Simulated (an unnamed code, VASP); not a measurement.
One calculation of Cu, two programs

POSCAR

```
Cu
1.0
    1.3502658224      0.7795763361      1.7436376031
   -1.3502658224      0.7795763361      1.7436376031
    0.0000000000     -1.5591526721      1.7436376031
Cu
1
Direct
    0.0000000000      0.0000000000      0.0000000000
```

The input INCAR.step1:

```
SYSTEM = Cu
PREC = Accurate
ENCUT = 520
ISMEAR = 0
SIGMA = 0.1
LREAL = .FALSE.
LASPH = .TRUE.
NELM = 100
NBANDS = 12
GGA = PE
ALGO = Normal
EDIFF = 1E-4
LWAVE = .TRUE.
LCHARG = .FALSE.
```

File INCAR.step2:

```
SYSTEM = Cu
PREC = Accurate
ENCUT = 520
EDIFF = 1E-6
ISMEAR = 0
SIGMA = 0.1
LREAL = .FALSE.
LASPH = .TRUE.
NELM = 100
ALGO = Normal
ISIF = 2
LWAVE = .FALSE.
LCHARG = .TRUE.
METAGGA = R2SCAN
LMIXTAU = .TRUE.
LELF = .TRUE.
LVHAR = .TRUE.
NBANDS = 12
ISTART = 1
```

The input KPOINTS:

```
regular mesh
0
G
  9 9 9
  0 0 0
```

Input for the unnamed code:

```yaml
crystal:
  lattice:
    - [1.3502658224, 0.7795763361, 1.7436376031]
    - [-1.3502658224, 0.7795763361, 1.7436376031]
    - [0.0, -1.5591526721, 1.7436376031]
  atoms:
    - { symbol: Cu, position: [0.0, 0.0, 0.0] }
basis:
  ecutwfc: 500
kpoints:
  mp_grid: { grid: [9, 9, 9] }
hamiltonian:
  xc: r2scan
scf:
  occupations: { method: gaussian, width: 0.1 }
  lower_state_search: "off"
output:
  forces: true
  stress: true
  eigenvalues: true
```

Alike in both runs: task single point; functional r2SCAN; k mesh 9 × 9 × 9; occupations gaussian, width 0.1 eV; no spin polarisation.

```csv
,VASP,unnamed code
version,VASP 6.6.1,unnamed code
potentials or method,"VASP PAW PBE potentials, release 64 (Cu)","scalar-relativistic, plane waves, PAW"
plane-wave cutoff (eV),520,500
valence electrons in the cell,11,19
```

```csv
,VASP,unnamed code,unnamed code less VASP
gap on the k mesh at the Fermi level (eV),none,none,-
pressure (GPa),16.5,15.9,-0.58
largest component of the traceless stress (GPa),23.66,23.70,+0.031
```

A gap of «none» marks a metal or a gap that the smearing closes. The functional is the same, so the differences come from potentials, cutoffs and numerics. The two sets of potentials don't hold the same shells in valence.

Caveats: so large a pressure means that the cell lies far from this level's equilibrium, or that cutoff or potentials fall short (VASP); the potentials were made for another functional, which shifts forces and pressure (VASP).
